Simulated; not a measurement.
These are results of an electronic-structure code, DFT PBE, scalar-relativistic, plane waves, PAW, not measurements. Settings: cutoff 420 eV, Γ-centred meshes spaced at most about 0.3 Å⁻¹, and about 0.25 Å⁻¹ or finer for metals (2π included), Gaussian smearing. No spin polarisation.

Each guess is relaxed in cell and atoms at zero pressure, on a coarse mesh first where it starts far from rest and then on a converged one. The steps can't lower the symmetry of the start, but it can rise. Energies are static (0 K, no zero-point motion).

Two unrelaxed guesses for IrRu2:

A.

```yaml
crystal:
  lattice:
    - [2.68271, 0.00000, 0.00000]
    - [-1.34136, 2.32330, 0.00000]
    - [0.00000, 0.00000, 6.57128]
  atoms:
    - { symbol: Ru, position: [0.33333, 0.66667, 0.66667] }
    - { symbol: Ru, position: [0.66667, 0.33333, 0.33333] }
    - { symbol: Ir, position: [0.00000, 0.00000, 0.00000] }
```

B.

```yaml
crystal:
  lattice:
    - [2.68172, 0.00000, 0.00000]
    - [-1.34086, 2.32244, 0.00000]
    - [0.00000, 0.00000, 13.15232]
  atoms:
    - { symbol: Ru, position: [0.33333, 0.66667, 0.91667] }
    - { symbol: Ru, position: [0.33333, 0.66667, 0.25000] }
    - { symbol: Ru, position: [0.66667, 0.33333, 0.08333] }
    - { symbol: Ru, position: [0.66667, 0.33333, 0.75000] }
    - { symbol: Ir, position: [0.33333, 0.66667, 0.58333] }
    - { symbol: Ir, position: [0.66667, 0.33333, 0.41667] }
```

Question: Where do they end, and which end is lower?

Answer: B ends lower, by 35 meV/atom. A: P-3m1 at 13.7 Å³/atom → P-3m1 at 14.0 Å³/atom; B: P-3m1 at 13.7 Å³/atom → P-3m1 at 14.0 Å³/atom. Counting all near atoms (those within 1.25 times the shortest distance at each site), the end of A and the end of B both have Ru 12, Ir 12. End of A. Conventional cell: a = 2.706 Å, c = 6.641 Å. Ru is surrounded by 9 Ru at 2.66–2.71 Å and 3 Ir at 2.74 Å; Ir is surrounded by 6 Ir at 2.71 Å and 6 Ru at 2.74 Å. End of B. Conventional cell: a = 2.730 Å, c = 13.027 Å. Ru on its first site is surrounded by 12 Ru at 2.65–2.73 Å; Ru on its second site has 9 Ru at 2.65–2.73 Å and 3 Ir at 2.69 Å; Ir is surrounded by 3 Ru at 2.69 Å and 9 Ir at 2.73–2.77 Å.

Cells without such a test can be saddle points. Shaken at random and relaxed again, the end of A came back. Neither end is the lowest form computed: that has Ru and Ir ordered on hcp sites, space group P6_3/mmc (No. 194) and lies 23 meV/atom below the better end. These runs have no spin–orbit coupling, which can matter for Ir. Some types were kept out of the candidates beforehand, so the set may lack a known form.
